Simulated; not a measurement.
input.yaml

```yaml
crystal:
  lattice:
    - [1.6996721594, -5.1641495807, 0.0]
    - [1.6996721594, 5.1641495807, 0.0]
    - [0.0, 0.0, 4.1622594016]
  atoms:
    - { symbol: P, position: [0.1064982701, 0.8935017299, 0.9304408175] }
    - { symbol: P, position: [0.6064982701, 0.3935017299, 0.5695591825] }
    - { symbol: P, position: [0.8935017299, 0.1064982701, 0.0695591825] }
    - { symbol: P, position: [0.3935017299, 0.6064982701, 0.4304408175] }
hamiltonian:
  xc: pbesol
  pseudopotentials:
    kind: paw
    paw:
      P: "pseudopotentials/P.paw"
basis:
  ecutwfc: 420
  fft_grid_basis: typed
kpoints:
  mp_grid: { grid: [9, 9, 7], shift: [0, 0, 0] }
magnetization:
  spin_polarized: false
scf:
  occupations: { method: fermi_dirac, width: 0.05 }
output:
  stress: true
```

and its output:

```
Warning: the record states the generating functional pbe (its physics header spells it `PBE`), which answers neither for hamiltonian.xc's functional nor for the pbesol family's — results may be inconsistent (PPs are generated against a specific XC)
Engine: dft, x86_64-unknown-linux-gnu
Pseudopotentials: kind: paw
Pseudopotential: P, paw, valence charge 5, recommended cutoff 420 eV (normal) 
Functional definition: PBEsol
  exchange = pbesol_x
  correlation = pbesol_c
Crystal: 4 atoms, lattice volume = 73.067 Å³
Basis set: ecut = 420 eV, 1417 PW (Γ)
Bands: 14, of which v1, the nominal top of the filled ones, is band 10 counted from 1 (9 counted from 0)
Symmetry: 8 space group operations
Space group: Cmce (ITA 64), of the structure as read, at distance tolerance 4.2e-5 Å
k-points: 100 of 567
Non-local potential: P, projectors of the file, l = 0: 2, l = 1: 2, l = 2: 2
PAW form: soft (Blöchl's): semilocal exchange-correlation on the pseudo side does not see the compensation charge
PAW frozen core: P, regenerated for the run's functional, and the local potential with it (the file was generated under x = pbe(κ = 0.804, μ = 0.2195149727645171), c = pbe(β = 0.06672455060314922))
PAW one-centre angular grid: P, 110 points (default); XC on 64 Gauss nodes
Initial density: superposition of atomic densities (neutral atoms: chi_scale 0, normalization atom), corrected by the library's trained network
Initial wavefunctions: pseudopotential atomic-orbital guess
Functional: x = pbesol(κ = 0.804, μ = 0.12345679012345678), c = pbesol(β = 0.046)
SCF iter   1: F=—  HF=-2960.114567 eV  |F-HF|=—  |Δ(HF+E_count)|=         —  Δρ=3.92e-3  dr2=1.01e-2  ethr=1.77e-3  ⟨swp⟩=7.6  Hψ=10219  notcnv=0
SCF iter   2: F=—  HF=-2960.113094 eV  |F-HF|=—  |Δ(HF+E_count)|=   1.47e-3  Δρ=2.30e-3  dr2=3.67e-3  ethr=5.03e-5  ⟨swp⟩=2.1  Hψ=2939  notcnv=0
SCF iter   3: F=—  HF=-2960.112471 eV  |F-HF|=—  |Δ(HF+E_count)|=   6.22e-4  Δρ=2.89e-4  dr2=8.52e-5  ethr=1.83e-5  ⟨swp⟩=2.5  Hψ=2336  notcnv=0
SCF iter   4: F=—  HF=-2960.112468 eV  |F-HF|=—  |Δ(HF+E_count)|=   3.21e-6  Δρ=1.17e-4  dr2=1.41e-5  ethr=4.26e-7  ⟨swp⟩=2.7  Hψ=2352  notcnv=0
SCF iter   5: F=—  HF=-2960.112469 eV  |F-HF|=—  |Δ(HF+E_count)|=   1.39e-6  Δρ=1.47e-5  dr2=1.72e-7  ethr=7.07e-8  ⟨swp⟩=2.1  Hψ=2138  notcnv=0
SCF iter   6: F=-2960.112470 eV  HF=-2960.112470 eV  |F-HF|=5.06e-9  |Δ(HF+E_count)|=   4.75e-8  Δρ=3.28e-6  dr2=1.45e-8  ethr=5.00e-10  ⟨swp⟩=5.1  Hψ=5390  notcnv=0
SCF 1 converged in 6 iterations: F = -2960.112470 eV  dr2 = 1.45e-8
SCF converged after 6 iterations
Free energy (F): -2960.112470 eV
Harris-Foulkes:  -2960.112470 eV  (|F-HF|=5.06e-9)
Internal energy: -2960.110587 eV  (E = F + TS)
E sigma→0 (E₀):  -2960.111528 eV
Entropy (-TS):   -0.001883 eV (-0.471 meV/atom)
Fermi energy:    7.996144 eV
--- Per-component energies (eV) ---
  E_band       = 27.613621
  E_kinetic    = 277.614601
  E_local      = -229.159434  (includes V_loc(G=0)·N_el)
  E_nonlocal   = 135.813765
  E_hartree    = 57.446562
  E_xc         = -242.668706
  E_vxc        = -241.108249  (∫ρ·V_xc dr)
  E_paw        = -2216.279458  (= ΣΔE_a)
  E_vpaw       = -30.441171  (= ΣTr[D̂ρ^β])
  E_aug_tail   = 0.000013  (compensation charges beyond the density's cutoff)
  E_ewald      = -743.062314
  E_core_change = 0.184384  (= ΣΔE_core)
  E_smearing   = -0.001883  (= −TS)
  E_closure    = 0.000000  (closes the sum)
  Σ components = -2960.112470   (vs F -2960.112470, Δ=0.00e0)
--- Stress (GPa, compression-positive) ---
       -4.531968       0.000000       0.000000
        0.000000      -2.646211       0.000000
        0.000000       0.000000      -2.780857
  P = ⅓ Tr σ = -3.3197 GPa (-33.197 kbar)
```

Cost: the PBEsol equation of state behind this (4 atoms in its input) took 8.8 s on one thread (processor not recorded). The program was a development build.
